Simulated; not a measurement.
## Zone-centre phonons of HfGe at 5 GPa: input and output

Method: DFT PBEsol, scalar-relativistic, plane waves, PAW.

It can be run as:
```bash
dft run input.yaml --threads 1 --pin off --backend cpu --events-out ev --progress --plain --runs-dir out  # memory cap (--max-ram) not shown
```

Input (bare energies are in eV):
```yaml
crystal:
  lattice:
    - [0.0, 2.9471410768, 2.9471410768]
    - [2.9471410768, 0.0, 2.9471410768]
    - [2.9471410768, 2.9471410768, 0.0]
  atoms:
    - { symbol: Hf, position: [0.0, 0.0, 0.0] }
    - { symbol: Ge, position: [0.25, 0.25, 0.25] }
basis:
  ecutwfc: 420
kpoints:
  mp_grid: { grid: [10, 10, 10] }
hamiltonian:
  xc: pbesol
scf:
  occupations: { method: gaussian, width: 0.01 }
output:
  eigenvalues: true
phonons:
  method: dfpt
  eigenvectors: true
```

The end of the output:
```
--- Phonons (Γ-DFPT): 2 representative perturbations + reference, on 102 of 1000 k-points (Σ response iterations 6) ---
  k mesh reduced under 8 symmetry operations, with k and −k counted as one. Each operation leaves every solved displacement unchanged or reverses it
  ASR residual: 1.061e-5 → 0.000e0 eV/Å²; symmetrization residual: 2.659e-7 eV/Å²
  ASR residual per site (eV/Å²): 1.06e-5 2.61e-6
  Γ frequencies (cm⁻¹): 0.00 0.00 0.00 218.85 218.85 218.85
  non-analytic LO–TO correction: not included (Born effective charges unavailable; polar crystals: no LO–TO splitting at Γ)
```

The cell was built by swapping an element in a database structure (itself possibly hypothetical) and relaxing; it need not be the stable form of this composition. Without a gap, frequencies and elastic constants depend on the k mesh and the smearing, soft modes and shear constants most. Spin–orbit coupling is left out, which can shift energies with elements as heavy as these.

The bands only touch here, so at this level the crystal is a zero-gap semiconductor or semimetal, not an ordinary metal; spin–orbit coupling, left out, can open or move such a gap.

Timing: the PBEsol phonon run behind this took 46 s (wall time) on one thread (processor not recorded). The program was a development build.
